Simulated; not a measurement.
The elements of this relaxed trial crystal are hidden behind letters.

```
lattice vectors (Å)
   4.3907    0.0000    0.0000
  -2.1954    3.8025    0.0000
   0.0000    0.0000   21.5005
fractional positions
X 0.3333 0.6667 0.0009
X 0.3333 0.6667 0.6686
X 0.6667 0.3333 0.1670
X 0.6667 0.3333 0.5024
X 0.6667 0.3333 0.8348
Z 0.3333 0.6667 0.3354
Q 0.3333 0.6667 0.1260
Q 0.3333 0.6667 0.4615
Q 0.3333 0.6667 0.7937
Q 0.6667 0.3333 0.2923
Q 0.6667 0.3333 0.6276
Q 0.6667 0.3333 0.9599
```

Computed with DFT PBE, scalar-relativistic, plane waves, PAW. Cutoff 420 eV, Γ-centred 12×12×2 mesh (12-atom cell), Gaussian smearing of 0.01 eV, no spin polarisation.

* Space group: P3m1 (No. 156)
* Conventional cell: a = 4.391 Å, c = 21.501 Å
* Volume per atom: 29.91 Å³
* Density: 5.72 g/cm³
* Energy over the elements: −0.561 eV/atom
* Gap on the 12×12×2 mesh of the 12-atom cell: 0.14 eV

Energies are uncorrected and count from the elements' standard states at the same level.

Question: X is a d-block element of period 5, Z is a d-block element of period 6 and Q is a p-block element of period 4. Which elements are they?

Answer: X = Cd, Z = Hg, Q = Se, so the formula is Cd5HgSe6. Density times volume gives a mean mass of 5.72 × 29.91/1.6605 = 103.0 u per atom, and this set has 103.0 u. Around Cd on its first site lie 4 Se at 2.68–2.69 Å; around Hg lie 4 Se at 2.70–2.71 Å; Se on its first site is surrounded by 4 Cd at 2.68–2.69 Å; 9 more sites not described. Other sets within the hints have nearly the same mass, so mass alone doesn't settle it; this one was computed.

Spin–orbit coupling, which can matter for Hg, is left out. Kohn–Sham gaps at this level usually fall short of measured ones. The missing spin–orbit coupling can work the other way here. A structure relaxed within its symmetry needn't be a true minimum.

Wall-clock times with 12 atoms in the input, where recorded: PBE single point, 38 s; PBE cell relaxation (2 runs), 4.5 to 22 min each. They ran on one thread of Intel Xeon at 2.5 GHz (Skylake/Cascade Lake). Launch command: `dft run input.yaml --threads 1 --pin off --max-ram 2560MiB --backend cpu --events-out ev --progress --plain --runs-dir out`. Each time covers all that its run computed. The hosts were shared, so the times are rough. The program was a development build.
